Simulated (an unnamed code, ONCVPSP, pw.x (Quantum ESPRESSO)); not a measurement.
# What a changed setting does to a pw.x run (sc H)

Potential: optimised norm-conserving Vanderbilt (ONCV), ONCVPSP 4.0.1, PBE; core none, reference 1s1; waves: 1s: rc 1.20 bohr, ncon 4, nbas 8, qcut 5.5 1/bohr, 2 projectors, debl 3.2 Ha; p scattering state at 0.22 Ha: rc 1.05 bohr, ncon 4, nbas 7, qcut 7.3 1/bohr, 2 projectors, debl 3.7 Ha; local part: polynomial inside 0.90 bohr (lpopt 5, dvloc0 -1 Ha); core correction: none.

The reference run (k-mesh 18³, cutoffs 90/360 Ry, Fermi–Dirac 0.01 Ry, mixing_beta 0.4, conv_thr 1e-9, no spin) gives 0.78 GPa at 3.057 Å³/atom, where all-electron LAPW gives 1.13 GPa. This run, with its own iteration cap, changes occupations to fixed, a wrong or extreme entry chosen on purpose.

```
&control
  calculation='scf', prefix='x', pseudo_dir='./', outdir='./tmp', tstress=.true., disk_io='none'
/
&system
  ibrav=0, nat=1, ntyp=1, ecutwfc=90, ecutrho=360, nbnd=7,
  occupations='fixed'
/
&electrons
  conv_thr=1e-09, mixing_beta=0.4, electron_maxstep=70
/
ATOMIC_SPECIES
H 1.0 H.UPF
CELL_PARAMETERS angstrom
  1.45132657 0.00000000 0.00000000
  0.00000000 1.45132657 0.00000000
  0.00000000 0.00000000 1.45132657
ATOMIC_POSITIONS crystal
H 0.0000 0.0000 0.0000
K_POINTS automatic
18 18 18 0 0 0
```

```bash
pw.x < H.scf.in > H.scf.out
```

How does the run end?

It stops with "electrons: charge is wrong: smearing is needed".

```
Message from routine setup:
     the system is metallic, specify occupations
     Message from routine setup:
     using ibrav=0 with symmetry is DISCOURAGED, use correct ibrav instead
     lattice parameter (alat)  =       2.7426  a.u.
     unit-cell volume          =      20.6297 (a.u.)^3
     number of electrons       =         1.00
     number of Kohn-Sham states=            7
     kinetic-energy cutoff     =      90.0000  Ry
     charge density cutoff     =     360.0000  Ry
     scf convergence threshold =      1.0E-09
     Exchange-correlation= PBE
     number of k points=   220
     iteration #  1     ecut=    90.00 Ry     beta= 0.40
     Error in routine electrons (1):
     charge is wrong: smearing is needed
```

The run took about 1.6 s on one core of a shared host (AMD EPYC 9R14, 32 threads, 123 GiB, load 10).

The version of Quantum ESPRESSO was 7.5.
